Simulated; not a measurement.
## Run, K2TeBr6Cl

Input file of the program:

```yaml
crystal:
  lattice:
    - [0.036909, 5.146383, 5.378072]
    - [5.327651, -0.175582, 5.590563]
    - [5.301856, 5.333079, -0.149787]
  atoms:
    - { symbol: K, position: [0.263639, 0.246503, 0.240902] }
    - { symbol: K, position: [0.7695, 0.745206, 0.749884] }
    - { symbol: Te, position: [0.987329, 0.007924, 0.985741] }
    - { symbol: Br, position: [0.742589, 0.249017, 0.255324] }
    - { symbol: Br, position: [0.2451, 0.766199, 0.217305] }
    - { symbol: Br, position: [0.263775, 0.738383, 0.754235] }
    - { symbol: Br, position: [0.769376, 0.240861, 0.752208] }
    - { symbol: Br, position: [0.23746, 0.222853, 0.757099] }
    - { symbol: Br, position: [0.756541, 0.736354, 0.252718] }
    - { symbol: Cl, position: [0.522822, 0.429976, 0.554802] }
kpoints:
  mp_grid: { grid: [3, 3, 3], shift: [0.0, 0.5, 0.5] }
magnetization:
  spin_polarized: true
scf:
  occupations: { method: fermi_dirac }
  lower_state_search: "off"
  max_iter: 200
hamiltonian:
  pseudopotentials: { kind: paw }
  xc: pbe
total_charge: -1
basis:
  ecutwfc: 420
  fft_grid_basis: typed
output:
  forces: true
  stress: true
  eigenvalues: true
  populations: true
  elf: true
  write_potential: true
  volumetric_format: npy
  dos:
    e_range: [-12, 8]
    de: 0.05
    projected: { site_lists: { Br: [Br], Cl: [Cl], K: [K], Te: [Te] } }
checkpoint:
  read: saved_state
```

The saved state is an earlier solution for the same cell, perhaps on another mesh. The state carries no moments; the state need not be the lowest.

Excerpt of what it printed:

```
Pseudopotentials: kind: paw
Pseudopotential: K, paw, valence charge 9, recommended cutoff 420 eV (normal), K.paw
Pseudopotential: Te, paw, valence charge 16, recommended cutoff 420 eV (normal), Te.paw
Pseudopotential: Br, paw, valence charge 7, recommended cutoff 420 eV (normal), Br.paw
Pseudopotential: Cl, paw, valence charge 7, recommended cutoff 420 eV (normal), Cl.paw
Functional definition: PBE
  exchange = pbe_x(kappa = kappa, mu = beta*pi^2/3)
  correlation = pbe_c(beta = beta)
Crystal: 10 atoms, lattice volume = 313.361 Å³
Basis set: ecut = 420 eV, 6129 PW (Γ), exchange–correlation on 100×108×108 points (8 copies of the dense FFT grid, shifted against one another)
Bands: 52, of which v1, the nominal top of the filled ones, is band 42 counted from 1 (41 counted from 0)
Symmetry: 1 space group operations
Space group: P1 (ITA 1), of the structure as read, at distance tolerance 6.8e-5 Å
k-points: 14 of 27 (time reversal used)
Initial density: read from a saved state, or passed on in memory by an earlier SCF of this step, an earlier step, the calling program or the single point that the run made first
Functional: x = pbe(κ = 0.804, μ = 0.2195), c = pbe(β = 0.0667)
Magnetization: 0.0000 μB (42.0000 up, 42.0000 down)
Absolute magnetization: 0.0000 μB (∫|ρ↑−ρ↓|)
Spin contamination: 0.0000 ħ² per cell (⟨S²⟩ above its minimum at these occupations)
Per-site moments (μB) at R_I (Å): [(0.0, 1.4968), (0.0, 1.5132), (0.0, 0.9956), (0.0, 1.0682), (0.0, 1.0743), (0.0, 1.0988), (0.0, 0.9766), (0.0, 1.0650), (0.0, 1.1608), (0.0, 0.9766)]
Free energy (F): -27835.6151 eV
Harris-Foulkes:  -27835.6151 eV  (|F-HF|=8.99e-7)
Internal energy: -27835.6142 eV  (E = F + TS)
E sigma→0 (E₀):  -27835.6147 eV
Entropy (-TS):   -0.0010 eV (-0.099 meV/atom)
Fermi energy:    5.9630 eV
--- Forces (eV/Å), atoms counted from 1 ---
  atom   1  K      0.0181    -0.0187     0.0002
  atom   2  K     -0.0142    -0.0201    -0.0218
  atom   3  Te     0.3931     1.4079    -0.5763
  atom   4  Br    -1.0152    -0.2741     0.1061
  atom   5  Br     0.1108     2.5266     0.1484
  atom   6  Br    -0.1456    -0.2985    -0.0097
  atom   7  Br    -0.0202    -0.0761     0.0941
  atom   8  Br     0.0961     0.1222     0.4168
  atom   9  Br     0.0031    -0.2362    -0.1187
  atom  10  Cl     0.5742    -3.1328    -0.0393
--- Stress (GPa, compression-positive) ---
        7.0600       0.3312       0.0249
        0.3312      13.3307       0.7650
        0.0249       0.7650       4.5632
  P = ⅓ Tr σ = 8.3180 GPa (83.180 kbar)
--- Löwdin populations: 10 sites ---
  site symbol       q [e]    m [muB]
     0      K      8.3024     0.0000
     1      K      8.3021     0.0000
     2     Te     15.1605     0.0000
     3     Br      7.3768     0.0000
     4     Br      7.5079     0.0000
     5     Br      7.4004     0.0000
     6     Br      7.2114     0.0000
     7     Br      7.3243     0.0000
     8     Br      7.5027     0.0000
     9     Cl      7.3892     0.0000
  spilling = 0.0062 (of n_electrons = 84.0000)
```

Origin: a cell with a point defect, so it need not be a known compound. Caveats: the input typed no starting moments; atoms or cell far from equilibrium; charged cell with a uniform background.

The run behind this (10 atoms in its input) needed 19 s on 2 threads (processor not recorded). The program was a development build.
